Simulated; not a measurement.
All numbers below come from an electronic-structure code, DFT PBE, scalar-relativistic, plane waves, PAW. Cutoff 420 eV, Γ-centred meshes of about 0.25 Å⁻¹ or finer for metals and 0.3 Å⁻¹ for insulators (2π included), Gaussian smearing. No spin polarisation.

All energies are static (0 K, no zero-point motion).

Compare these two cells of SnH₂, each relaxed at this level.

1.

Space group P6/mmm (No. 191). a = 3.156 Å, b = 3.156 Å, c = 8.388 Å, α = 90.00°, β = 90.00°, γ = 120.00°
```json
{"atom": "Sn", "site": "1a", "symmetry": "6/mmm", "x": "0.0000", "y": "0.0000", "z": "0.0000"}
{"atom": "H", "site": "2e", "symmetry": "6mm", "x": "0.0000", "y": "0.0000", "z": "0.4553"}
```

2.

Space group I4_1/amd:1 (No. 141). a = 4.976 Å, b = 4.976 Å, c = 6.892 Å, α = 90.00°, β = 90.00°, γ = 90.00°
```json
{"atom": "Sn", "site": "4a", "symmetry": "-4m2", "x": "0.0000", "y": "0.5000", "z": "0.2500"}
{"atom": "H", "site": "8e", "symmetry": "2mm.", "x": "0.0000", "y": "0.0000", "z": "0.4447"}
```

Question: Which form is favoured at zero pressure, and by what margin per atom?

Answer: Cell 2 is lower, by 54 meV/atom. Cell 1 has space group P6/mmm (No. 191), 24.1 Å³/atom and no gap on its mesh; cell 2 has space group I4_1/amd (No. 141), 14.2 Å³/atom and a gap of 0.04 eV. Counting H atoms around Sn (those within 1.25 times the shortest such distance or 1.15 times the sum of covalent radii; a plus sign parts nearer from farther groups; the shortest distance is added where it is long for a bond), cell 1 has Sn 2+2 from 3.8 Å and cell 2 has Sn 10 from 2.8 Å. Cell 1 and cell 2 both hold H–H pairs as short as in free H₂ molecules. In cell 1, Sn has 6 Sn at 3.16 Å; around H lies 1 H at 0.75 Å. In cell 2, Sn is surrounded by 4 H at 2.83 Å, 4 Sn at 3.03 Å, 2 H at 3.06 Å and 4 H at 3.26 Å; H has 1 H at 0.76 Å, 2 H at 2.67 Å, 2 Sn at 2.83 Å, 4 H at 3.03 Å, 1 Sn at 3.06 Å and 2 Sn at 3.26 Å. Both come from trial cells of a structure search.

Weakly bound directions are ill-defined at this level, which has no dispersion term (P6/mmm), and this can change margins and order among such cells. With hydrogen, zero-point motion can shift such differences by 10 meV/atom or more. Small gaps are read on the mesh alone, and bands can cross between its points. With atoms moved at random, cell 1 (by 7 meV/atom) fell into a lower structure and cell 2 came back.

Wall time of the runs, where recorded: PBE cell relaxation (2 runs, 3 to 6 atoms), 6.5 to 45 s each on one thread; PBE phonon run, 6.2 min on 3 threads. They ran on Arm Neoverse V1. Launch command of the longest: `dft run input.yaml --threads 3 --pin off --max-ram 7680MiB --backend cpu --events-out ev --progress --plain --runs-dir out`. This isn't a like-for-like benchmark. The hosts were shared with other jobs. The program was a development build.
